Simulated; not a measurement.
**Zn₅CdO₆ and its competing phases**

All numbers below come from DFT PBE, scalar-relativistic, plane waves, PAW. All cells share a 420 eV cutoff and Γ-centred k meshes spaced at most about 0.3 Å⁻¹ (about 0.25 or finer for metals, 2π included). No spin polarisation.

The zero of energy is the elements' standard structures at the same level (O₂ as a molecule); no fitted shifts are applied.

All energies are static (0 K, no zero-point motion). For metals, differences of a few meV/atom aren't resolved.

The competitors are the elements and 7 reference phases of this chemical system (from databases or known types: CdO, CdO2, Zn3Cd, Zn5O12, ZnCdO2, ZnO, ZnO2), relaxed at the same level; other known phases may be missing.

The candidate was reached from: Zn and Cd ordered on zinc blende sites.

```cif
data_structure
_symmetry_space_group_name_H-M 'P-4m2'
_symmetry_Int_Tables_number 115
_cell_length_a 3.3129
_cell_length_b 3.3129
_cell_length_c 14.1938
_cell_angle_alpha 90.000
_cell_angle_beta 90.000
_cell_angle_gamma 90.000
_cell_volume 155.78
loop_
_atom_site_label
_atom_site_type_symbol
_atom_site_symmetry_multiplicity
_atom_site_Wyckoff_symbol
_atom_site_fract_x
_atom_site_fract_y
_atom_site_fract_z
_atom_site_occupancy
Zn1 Zn 2 e 0.00000 0.00000 0.65914 1
Zn2 Zn 2 f 0.50000 0.50000 0.81819 1
Zn3 Zn 1 c 0.50000 0.50000 0.50000 1
Cd1 Cd 1 a 0.00000 0.00000 0.00000 1
O1 O 2 g 0.50000 0.00000 0.73856 1
O2 O 2 g 0.00000 0.50000 0.89726 1
O3 O 2 g 0.50000 0.00000 0.42046 1
```

Question: Is it stable, and against what?

Answer: Not stable. Its formation energy is -1.336 eV/atom. The lowest competing mixture at this composition is this:

```tsv
phase	space group	source	share of atoms	ΔE_f (eV/atom)
CdO	Fm-3m (No. 225)	textbook type	0.1667	-1.010
ZnO	P6_3mc (No. 186)	COD	0.8333	-1.424
```

The mixture lies at -1.355 eV/atom, and the candidate lies 19 meV/atom above it. The candidate matches no cell in the subsets of the Crystallography Open Database and the Materials Project at hand. That margin is within the range where metastable phases are often made. Whether it is a true minimum wasn't tested by phonons.
